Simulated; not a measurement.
The calculation used DFT PBE, scalar-relativistic, plane waves, PAW. All cells share a 420 eV cutoff and Γ-centred k meshes spaced at most about 0.3 Å⁻¹ (about 0.25 or finer for metals, 2π included). No spin polarisation.

These are static total energies at zero pressure.

Two forms of Sn2Bi2Te were relaxed alike.

A.

```
Sn Bi Te
1.0
     4.36169    0.00000    0.00000
    -2.18084    3.77733    0.00000
     0.00000    0.00000   10.01464
Sn Bi Te
2 2 1
Cartesian
  0.0000 2.5182 1.9591
  2.1808 1.2591 8.0556
  0.0000 2.5182 6.0425
  2.1808 1.2591 3.9721
  0.0000 0.0000 0.0000
```

B.

```
Sn Bi Te
1.0
    -2.20111    2.20111    8.17630
     2.20111   -2.20111    8.17630
     2.20111    2.20111   -8.17630
Sn Bi Te
2 2 1
Direct
  0.75000 0.25000 0.50000
  0.25000 0.75000 0.50000
  0.39913 0.39913 0.00000
  0.60087 0.60087 0.00000
  0.00000 0.00000 0.00000
```

Problem. Which is lower in energy, and by how much?

Solution. A is lower, by 77 meV/atom. A has space group P-3m1 (No. 164), 33.0 Å³/atom and no gap on its mesh; B has space group I4/mmm (No. 139), 31.7 Å³/atom and no gap. Counting Bi or Sn atoms around Te (for each partner element, those within 1.25 times its shortest distance or 1.15 times the sum of covalent radii, where it is the nearest in units of that sum or under 1.3; the shortest distance is added where it exceeds 1.18 times the sum of covalent radii), A has Te 6 and B has Te 8 from 3.5 Å. The lower one is the more open, so pressure narrows the difference. In A, Sn has 3 Te at 3.19 Å and 3 Bi at 3.22 Å; around Bi lie 3 Sn at 3.22 Å and 3 Bi at 3.26 Å; Te has 6 Sn at 3.19 Å. In B, Sn is surrounded by 4 Sn at 3.11 Å and 4 Bi at 3.29 Å; around Bi lie 4 Sn at 3.29 Å, 1 Bi at 3.30 Å and 4 Te at 3.52 Å; Te is surrounded by 8 Bi at 3.52 Å. Both come from invented guesses. Shaken at random and relaxed again, A came back. Checks on A: phonons real on a 2×2×1 q mesh, imaginary between its points (to 35i cm⁻¹, which can come from the interpolation).

These runs have no spin–orbit coupling, which can matter for Bi and Te. Cells without such a test can be saddle points.
